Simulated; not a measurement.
# VF2 (Fm-3m): single point with PBE

Aim: the single point of VF2 with PBE.

All numbers are computed with an electronic-structure code; they aren't measurements. Logs are shortened: lines on timing, memory, paths and dates and some standing lists are left out, and cuts for length are marked.

## Step 1: The structure

It takes space group Fm-3m (No. 225, cubic). Conventional cell: a = 5.081 Å, b = 5.081 Å, c = 5.081 Å, α = 90.00°, β = 90.00°, γ = 90.00°. V (site symmetry m-3m) is surrounded by 8 F at 2.20 Å. F (site symmetry -43m) has 4 V at 2.20 Å as nearest neighbours.

The cell comes from a database or a generator and needn't be the stable form of this composition.

## Step 2: Single point, PBE, collinear spin, ferromagnetic start

Input file input.yaml:

```yaml
crystal:
  lattice:
    - [0.0, 2.5405668, 2.5405668]
    - [2.5405668, 0.0, 2.5405668]
    - [2.5405668, 2.5405668, 0.0]
  atoms:
    - { symbol: V, position: [0.0, 0.0, 0.0], spin: 3.5 }
    - { symbol: F, position: [0.25, 0.25, 0.25] }
    - { symbol: F, position: [0.75, 0.75, 0.75] }
hamiltonian:
  xc: pbe
  pseudopotentials: { kind: paw }
magnetization:
  spin_polarized: true
kpoints:
  mp_grid: { grid: [9, 9, 9] }
scf:
  occupations: { method: fermi_dirac, width: 0.05 }
output:
  forces: true
  stress: true
  eigenvalues: true
  write_density: true
  write_potential: true
  elf: true
  volumetric_format: npy
```

Potentials or basis: built-in PAW.

Command:

```sh
$ dft run input.yaml --threads 2 --pin off --max-ram 5120MiB --backend cpu --events-out ev --progress --plain --runs-dir out
```

The program printed:

```text
Warning: where an SCF of this run starts from atoms to list the orders of its open shells, V (site 0, from 0) starts with 3.00 μB on its 3d shell, in the place of the 3.50 μB that the deck gives it: its open shells can hold no more by Hund's first rule. To start from spheres of the given moment, type scf.initial_density.shell_occupations: []
Warning: RAYON_NUM_THREADS=2 ignored (pool sized by the plan → 2); use --threads N
Engine: dft, aarch64-unknown-linux-gnu
Pseudopotentials: kind: paw
Pseudopotential: V, paw, valence charge 13, recommended cutoff 420 eV (normal), V.paw
Pseudopotential: F, paw, valence charge 7, recommended cutoff 420 eV (normal), F.paw
Functional definition: PBE
  parameter kappa = 0.804
  parameter beta = 0.06672455060314922
  exchange = pbe_x(kappa = kappa, mu = beta*pi^2/3)
  correlation = pbe_c(beta = beta)
Crystal: 3 atoms, lattice volume = 32.796 Å³
Basis set: ecut = 420 eV, 645 PW (Γ), exchange–correlation on 50×50×50 points (8 copies of the dense FFT grid, shifted against one another)
Bands: 20, of which v1, the nominal top of the filled ones, is band 14 counted from 1 (13 counted from 0)
Symmetry: 48 space group operations
Space group: Fm-3m (ITA 225), of the structure as read, at distance tolerance 3.2e-5 Å
Magnetic group: BNS 225.116 (UNI 1618), of the structure as read, at distance tolerance 3.2e-5 Å
k-points: 35 of 729
Non-local potential: V, projectors of the file, l = 0: 3, l = 1: 2, l = 2: 3, l = 3: 1
Non-local potential: F, projectors of the file, l = 0: 2, l = 1: 2, l = 2: 1
PAW form: soft (Blöchl's): semilocal exchange-correlation on the pseudo side does not see the compensation charge
PAW one-centre angular grid: V, 590 points (default); XC on 64 Gauss nodes
PAW one-centre angular grid: F, 110 points (default); XC on 64 Gauss nodes
Initial density: superposition of atomic densities (chi_scale 0.1, normalization cell, long waves kept (reshape's long-wave potential 0.00 eV rms))
Starting moments: Σ|m| = 3.5 μB on 1 of 3 sites
Initial wavefunctions: pseudopotential atomic-orbital guess
Functional: x = pbe(κ = 0.804, μ = 0.2195149727645171), c = pbe(β = 0.06672455060314922)
SCF iter   1: F=—  HF=-4533.282526 eV  |F-HF|=—  |Δ(HF+E_count)|=         —  Δρ=1.68e-1 (↑1.68e-1 ↓9.50e-2)  dr2=2.17e1  dr2_m=5.45e-1  M=3.000 μB ∫|m|=3.413 μB  β_m=0.30  ethr=3.10e-3  ⟨swp⟩=4.1  Hψ=5336  notcnv=0
Mixer restart at iter 1: flushing history
preconditioner: auto → Kerker (q_TF=auto, 2.641 Å⁻¹)  [metal: Δε(μ)=0.038 eV  Ē_g=13.214 eV  σ=0.050 eV  W_gap=0.19  n_scr=14 (ndim 8)  ℏωp=28.3 eV  f_vac=0.004  D(μ)=1.32/eV (n_scr^D=14)]
spin=Collinear: Kerker preconditioning applied to the charge; magnetization (m = ρ↑ − ρ↓) channel mixes plain (no charge-response kernel on spin).
SCF iter   2: F=—  HF=-4531.186653 eV  |F-HF|=—  |Δ(HF+E_count)|=    2.10e0  Δρ=6.83e-2 (↑6.83e-2 ↓4.24e-2)  dr2=4.82e0  dr2_m=9.44e-2  M=3.000 μB ∫|m|=3.178 μB  β_m=0.40  ethr=3.10e-3  ⟨swp⟩=2.9  Hψ=3426  notcnv=0  defer=86
SCF iter   3: F=—  HF=-4530.333651 eV  |F-HF|=—  |Δ(HF+E_count)|=   8.53e-1  Δρ=2.39e-2 (↑2.39e-2 ↓2.25e-2)  dr2=8.15e-1  dr2_m=2.06e-2  M=3.000 μB ∫|m|=3.069 μB  β_m=0.67  ethr=3.10e-3  ⟨swp⟩=2.6  Hψ=3115  notcnv=0  defer=86
SCF iter   4: F=—  HF=-4530.065222 eV  |F-HF|=—  |Δ(HF+E_count)|=   2.68e-1  Δρ=1.58e-2 (↑1.58e-2 ↓7.39e-3)  dr2=1.00e-1  dr2_m=1.05e-2  M=3.000 μB ∫|m|=3.014 μB  β_m=0.83  ethr=3.02e-3  ⟨swp⟩=2.6  Hψ=2611  notcnv=0  defer=86
SCF iter   5: F=—  HF=-4530.095574 eV  |F-HF|=—  |Δ(HF+E_count)|=   3.04e-2  Δρ=2.62e-3 (↑2.62e-3 ↓2.03e-3)  dr2=7.41e-3  dr2_m=9.08e-5  M=3.000 μB ∫|m|=3.016 μB  β_m=0.92  ethr=3.71e-4  ⟨swp⟩=2.6  Hψ=2623  notcnv=0  defer=84
SCF iter   6: F=—  HF=-4530.099908 eV  |F-HF|=—  |Δ(HF+E_count)|=   4.33e-3  Δρ=1.25e-3 (↑1.25e-3 ↓7.20e-4)  dr2=1.51e-3  dr2_m=5.36e-5  M=3.000 μB ∫|m|=3.015 μB  β_m=0.96  ethr=2.74e-5  ⟨swp⟩=2.2  Hψ=2544  notcnv=0  defer=83
SCF iter   7: F=—  HF=-4530.101477 eV  |F-HF|=—  |Δ(HF+E_count)|=   1.57e-3  Δρ=4.85e-4 (↑4.85e-4 ↓3.19e-4)  dr2=1.08e-4  dr2_m=9.38e-6  M=3.000 μB ∫|m|=3.015 μB  β_m=0.98  ethr=5.60e-6  ⟨swp⟩=2.0  Hψ=2558  notcnv=0  defer=83
SCF iter   8: F=—  HF=-4530.101631 eV  |F-HF|=—  |Δ(HF+E_count)|=   1.54e-4  Δρ=9.75e-5 (↑9.75e-5 ↓8.20e-5)  dr2=6.53e-6  dr2_m=4.54e-7  M=3.000 μB ∫|m|=3.015 μB  β_m=0.99  ethr=3.99e-7  ⟨swp⟩=2.1  Hψ=2266  notcnv=0  defer=83
SCF iter   9: F=—  HF=-4530.101391 eV  |F-HF|=—  |Δ(HF+E_count)|=   2.40e-4  Δρ=2.00e-5 (↑2.00e-5 ↓1.51e-5)  dr2=1.86e-7  dr2_m=2.15e-8  M=3.000 μB ∫|m|=3.015 μB  β_m=0.99  ethr=2.42e-8  ⟨swp⟩=2.0  Hψ=2352  notcnv=0  defer=83
SCF iter  10: F=—  HF=-4530.101393 eV  |F-HF|=—  |Δ(HF+E_count)|=   1.31e-6  Δρ=5.89e-6 (↑5.89e-6 ↓2.43e-6)  dr2=2.09e-8  dr2_m=1.23e-9  M=3.000 μB ∫|m|=3.015 μB  β_m=1.00  ethr=6.90e-10  ⟨swp⟩=2.0  Hψ=2083  notcnv=0  defer=83
SCF iter  11: F=-4530.101393 eV  HF=-4530.101393 eV  |F-HF|=5.50e-10  |Δ(HF+E_count)|=   1.10e-8  Δρ=1.58e-6 (↑1.58e-6 ↓9.53e-7)  dr2=1.47e-9  dr2_m=4.74e-11  M=3.000 μB ∫|m|=3.015 μB  ethr=7.76e-11  ⟨swp⟩=7.5  Hψ=8089  notcnv=0
SCF 1 converged in 11 iterations: F = -4530.101393 eV  dr2 = 1.47e-9
SCF converged after 11 iterations
Magnetization: 3.0000 μB (15.0000 up, 12.0000 down)
Absolute magnetization: 3.0152 μB (∫|ρ↑−ρ↓|, with the PAW one-centre terms)
Spin contamination: 0.0080 ħ² per cell (⟨S²⟩ above its minimum at these occupations)
Per-site moments (μB) at R_I (Å): [(2.381829160526199, 0.9075805978846774), (0.015939970695538565, 0.9075805978846776), (0.015939970695538357, 0.9075805978846774)]
Free energy (F): -4530.101393 eV
Harris-Foulkes:  -4530.101393 eV  (|F-HF|=5.50e-10)
Internal energy: -4530.085754 eV  (E = F + TS)
E sigma→0 (E₀):  -4530.093573 eV
Entropy (-TS):   -0.015638 eV (-5.213 meV/atom)
Fermi energy:    11.871624 eV
--- Per-component energies (eV) ---
  E_band       = -247.912357
  E_kinetic    = 748.994490
  E_local      = -2162.277220  (includes V_loc(G=0)·N_el)
  E_nonlocal   = 109.805717
  E_hartree    = 880.117716
  E_xc         = -288.057383
  E_vxc        = -367.235354  (∫ρ·V_xc dr)
  E_paw        = -1519.131489  (= ΣΔE_a)
  E_vpaw       = -337.440453  (= ΣTr[D̂ρ^β])
  E_aug_tail   = 0.004489  (compensation charges beyond the density's cutoff)
  E_ewald      = -2299.542074
  E_smearing   = -0.015638  (= −TS)
  E_closure    = -0.000000  (closes the sum)
  Σ components = -4530.101393   (vs F -4530.101393, Δ=0.00e0)
--- Forces (eV/Å), atoms counted from 1 ---
  atom   1  V     -0.00000000    -0.00000000     0.00000000
  atom   2  F      0.00000000    -0.00000000     0.00000000
  atom   3  F      0.00000000     0.00000000    -0.00000000
  max |Σ_I F_I| component: 5.78e-18 eV/Å
--- Stress (GPa, compression-positive) ---
        7.224271       0.000000       0.000000
       -0.000000       7.224271      -0.000000
        0.000000      -0.000000       7.224271
  P = ⅓ Tr σ = 7.2243 GPa (72.243 kbar)
--- Band table (eV; the first three rows and the last of 70) ---
  k-point 0 ↑: bands = ["-54.1071", "-27.9981", "-27.9981", "-27.9981", "-15.4637", "-13.9622", "2.3804", "2.3804", "2.3804", "4.9242", "4.9242", "4.9242", "10.2745", "10.2745", "12.2132", "12.7969", "12.7969", "12.7969", "21.6552", "21.6552"]
  k-point 1 ↑: bands = ["-54.1065", "-28.0079", "-27.9992", "-27.9992", "-15.4022", "-14.0111", "2.4468", "2.4468", "2.4961", "4.6965", "4.8235", "4.8235", "10.3233", "10.3233", "12.4817", "12.7458", "12.7458", "12.7871", "21.1489", "21.9232"]
  k-point 2 ↑: bands = ["-54.1050", "-28.0325", "-28.0019", "-28.0019", "-15.2364", "-14.1420", "2.6297", "2.6297", "2.7841", "4.1943", "4.5667", "4.5667", "10.4227", "10.4227", "12.1255", "12.6281", "12.6281", "13.8199", "20.1333", "22.6613"]
  k-point 34 ↓: bands = ["-51.3309", "-25.3404", "-25.3219", "-25.2828", "-14.6027", "-14.5386", "2.1282", "2.2770", "3.5975", "3.9481", "4.9595", "5.2305", "13.2680", "13.5998", "13.7058", "13.8720", "14.1878", "19.4969", "20.9272", "22.2323"]
```

Run time: 1.9 s. Hardware: 2 threads of Arm Neoverse V2, shared host; peak memory 0.32 GiB.

Results:

```
Free energy            : -4530.1014 eV
Pressure               : 7.2 GPa
Band gap on the k mesh : none (metal or under the smearing width)
Net moment             : 3.00 μB per cell
Absolute moment        : 3.02 μB per cell
Site moments           : V +2.38; F +0.02 μB
```

Caveat: the pressure holds a Pulay correction of +0.8 GPa for the finite cutoff; semilocal functionals often make such compounds metallic where correlation or magnetic order opens a gap, which also shifts bond lengths.
